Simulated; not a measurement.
YN built on the rocksalt prototype was relaxed with r2SCAN, strained in 3 ways (changes of length per length), its atoms relaxed again with r2SCAN, and run with HSE06 in a PAW code. (Simulation; spin polarisation is off.)

Isotropic -1.71 % on every length. Input:
```yaml
crystal:
  lattice:
    - [0.0, 2.4061865219, 2.4061865219]
    - [2.4061865219, 0.0, 2.4061865219]
    - [2.4061865219, 2.4061865219, 0.0]
  atoms:
    - { symbol: "Y", position: [0.0, 0.0, 0.0] }
    - { symbol: "N", position: [0.5, 0.5, 0.5] }
kpoints:
  mp_grid: { grid: [6, 6, 6] }
  band_path:
    path:
      - [0.0, 0.0, 0.0]
      - [0.5, 0.0, 0.5]
      - [0.625, 0.25, 0.625]
      - [0.375, 0.375, 0.75]
      - [0.5, 0.5, 0.5]
      - [0.5, 0.25, 0.75]
    npoints: 1
hamiltonian:
  xc: hse06
scf:
  occupations: { method: fermi_dirac, width: 0.02 }
  n_extra_bands: 4
output:
  forces: true
  stress: true
  eigenvalues: true
```

Main results, then levels in eV from the Fermi energy at the points of the path (names of the unstrained zone, bands numbered from 0):
```
Crystal: 2 atoms, lattice volume = 27.862 Å³
Basis set: ecut = 420 eV, 537 PW (Γ)
Symmetry: 48 space group operations
Space group: Fm-3m (ITA 225)
k-points: 16 of 216
Free energy (F): -4238.522944 eV
Fermi energy:    12.525855 eV
--- Stress (GPa, compression-positive) ---
        8.184062       0.000000       0.000000
        0.000000       8.184062       0.000000
        0.000000       0.000000       8.184062
  P = ⅓ Tr σ = 8.1841 GPa (81.841 kbar)
```
```tsv
point	band_4	band_5	band_6	band_7	band_8	band_9	band_10
Γ	-14.986	-0.500	-0.500	-0.500	3.891	3.891	3.891
X	-14.556	-2.165	-0.913	-0.913	0.500	8.017	8.690
U	-13.943	-2.928	-2.263	-1.994	3.053	7.473	8.360
K	-13.943	-2.928	-2.263	-1.994	3.053	7.473	8.360
L	-12.783	-5.122	-3.107	-3.107	6.924	7.604	7.663
W	-13.896	-2.973	-2.188	-2.188	4.840	4.840	8.711
```

With HSE06 the valence top lies at Γ and the conduction bottom at X, 1.00 eV higher; the smallest vertical gap, at X, is 1.41 eV. At this geometry HSE06 finds +8.2 GPa, compression counted positive: its own equilibrium volume is larger. The stress of a hybrid is loosely converged here.

Xy shear, engineering strain (angle) -4.32 %. These blocks change:
```yaml
crystal:
  lattice:
    - [-0.0528778399, 2.4480481452, 2.4480481452]
    - [2.4480481452, -0.0528778399, 2.4480481452]
    - [2.3951703053, 2.3951703053, 0.0]
  atoms:
    - { symbol: "Y", position: [0.0, 0.0, 0.0] }
    - { symbol: "N", position: [0.5, 0.5, 0.5] }
```

```
Crystal: 2 atoms, lattice volume = 29.328 Å³
Basis set: ecut = 420 eV, 565 PW (Γ)
Symmetry: 8 space group operations
Space group: Immm (ITA 71)
k-points: 46 of 216
Free energy (F): -4238.529126 eV
Fermi energy:    11.899162 eV
--- Stress (GPa, compression-positive) ---
       -1.297175       5.881088       0.000000
        5.881088      -1.297175       0.000000
        0.000000       0.000000      -1.613186
  P = ⅓ Tr σ = -1.4025 GPa (-14.025 kbar)
```
```tsv
point	band_4	band_5	band_6	band_7	band_8	band_9	band_10
Γ	-14.943	-0.676	-0.589	-0.478	3.427	3.605	4.011
X	-14.469	-2.377	-1.053	-1.049	0.501	7.530	7.969
U	-13.956	-2.971	-2.424	-2.033	2.906	7.073	7.887
K	-13.958	-2.929	-2.414	-2.220	3.067	6.912	7.894
L	-12.989	-5.046	-3.268	-3.012	6.482	7.138	7.147
W	-13.924	-2.952	-2.319	-2.313	4.603	4.606	8.105
```

The HSE06 gap is indirect, 0.98 eV (Γ to X (-1/2, -1/2, 0)), below the direct gap of 1.41 eV at X (-1/2, -1/2, 0). The mean pressure at these positions is -1.4 GPa, compression counted positive. (The program warns that its thresholds are loose for a hybrid's stress.)

**Question.** Biaxial +5.44 % in x and y, z held gives these blocks instead:
```yaml
crystal:
  lattice:
    - [0.0, 2.5812219643, 2.4480481452]
    - [2.5812219643, 0.0, 2.4480481452]
    - [2.5812219643, 2.5812219643, 0.0]
  atoms:
    - { symbol: "Y", position: [0.0, 0.0, 0.0] }
    - { symbol: "N", position: [0.5, 0.5, 0.5] }
```
What comes out?

**Answer.**
```
Crystal: 2 atoms, lattice volume = 32.621 Å³
Basis set: ecut = 420 eV, 621 PW (Γ)
Symmetry: 16 space group operations
Space group: I4/mmm (ITA 139)
k-points: 30 of 216
Free energy (F): -4238.341388 eV
Fermi energy:    10.539055 eV
--- Stress (GPa, compression-positive) ---
      -17.020233       0.000000       0.000000
        0.000000     -17.020233       0.000000
        0.000000       0.000000     -10.054711
  P = ⅓ Tr σ = -14.6984 GPa (-146.984 kbar)
```
```tsv
point	band_4	band_5	band_6	band_7	band_8	band_9	band_10
Γ	-14.697	-0.640	-0.640	-0.540	3.365	3.365	3.401
X	-14.212	-2.673	-1.140	-1.041	0.699	6.401	7.343
U	-13.808	-2.883	-2.657	-1.972	2.872	6.404	7.286
K	-13.905	-2.859	-2.262	-1.956	2.591	6.293	7.074
L	-13.173	-4.760	-2.808	-2.772	5.914	6.401	6.491
W	-13.889	-2.668	-2.462	-2.128	4.056	4.128	7.267
```
HSE06 gives an indirect gap of 1.08 eV, from Γ to k = (-1/2, -1/2, 0); the least direct gap is 1.74 eV at X. With the atoms held, the mean pressure is -14.7 GPa (compression positive). (The program warns that its thresholds are loose for a hybrid's stress.)

The meshes of the hybrids are coarse, so their gaps aren't converged to the digits shown.

Cost: 3 timed runs behind this (HSE06 single point; inputs of 2 atoms) needed 8.4 to 12 s of wall time each, on 4 threads (processor not recorded). Launch command: `dft run input.yaml --threads 4 --pin off --max-ram 3686MiB --backend cpu --events-out ev --progress --plain --runs-dir out`. The program was a development build.
